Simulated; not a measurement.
**NbAs (CsCl type): a single-point run**

The task is a single-point run on NbAs (CsCl type). The structure is shown as the input types it.

Program: an electronic-structure code. Level of theory: DFT, PBEsol, all-electron LAPW, scalar-relativistic. These are calculated values, not measurements.

### 1 The structure to begin with

The structure is cubic, space group Pm-3m (No. 221). The conventional cell has a = 2.437 Å, b = 2.437 Å, c = 2.437 Å, α = 90.00°, β = 90.00°, γ = 90.00°. Nb (site symmetry m-3m) has 8 As at 2.11 Å in its first shell of neighbours. As (site symmetry m-3m) is surrounded by 8 Nb at 2.11 Å.

Coordinates:

```cif
data_structure
_symmetry_space_group_name_H-M 'Pm-3m'
_symmetry_Int_Tables_number 221
_cell_length_a 2.4375
_cell_length_b 2.4375
_cell_length_c 2.4375
_cell_angle_alpha 90.000
_cell_angle_beta 90.000
_cell_angle_gamma 90.000
_cell_volume 14.48
loop_
_atom_site_label
_atom_site_type_symbol
_atom_site_symmetry_multiplicity
_atom_site_Wyckoff_symbol
_atom_site_fract_x
_atom_site_fract_y
_atom_site_fract_z
_atom_site_occupancy
Nb1 Nb 1 a 0.00000 0.00000 0.00000 1
As1 As 1 b 0.50000 0.50000 0.50000 1
```

### 2 The calculation

The input, input.yaml:

```yaml
crystal:
  lattice:
    - [2.4374547425, 0.0, 0.0]
    - [0.0, 2.4374547425, 0.0]
    - [0.0, 0.0, 2.4374547425]
  atoms:
    - { symbol: Nb, position: [0.0, 0.0, 0.0] }
    - { symbol: As, position: [0.5, 0.5, 0.5] }
kpoints:
  mp_grid: { grid: [13, 13, 13] }
scf:
  occupations: { method: fermi_dirac, width: 0.1 }
  mixing: { algorithm: anderson, beta: 0.001, ndim: 1 }
  max_iter: 80
hamiltonian:
  xc: pbesol
  pseudopotentials: { kind: all_electron, lapw: { basis_error: 0.001 } }
output:
  forces: true
  stress: true
  eigenvalues: true
  populations: true
```

Command:

```bash
> dft run input.yaml --threads 1 --pin off --max-ram 2048MiB --backend cpu --events-out ev --progress --plain --runs-dir out
```

**Question.** How will this run end, and is anything wrong with its input?

The program finished normally. It gives a pressure of 771 GPa, which is large; a structure far from rest gives such values too, whatever the setting.

Look at the input: scf.mixing.algorithm is anderson; scf.mixing.beta is 0.001; scf.mixing.ndim is 1. What could go wrong: mixing too weak. The residual crept for many cycles and then fell at once, which so weak a step can't do by itself: the program changed its mixing. Several mixing settings were changed at once, so this run can't tell how much each is to blame.

To check: delete scf.mixing.algorithm, scf.mixing.beta and scf.mixing.ndim (the default then holds).

Cost: of two timed runs behind this (inputs of 2 atoms), the shorter took 23 s of wall time and the longer 1.9 min, on one thread of Arm Neoverse V2. The hosts were shared, so the times are rough. The program was a development build.
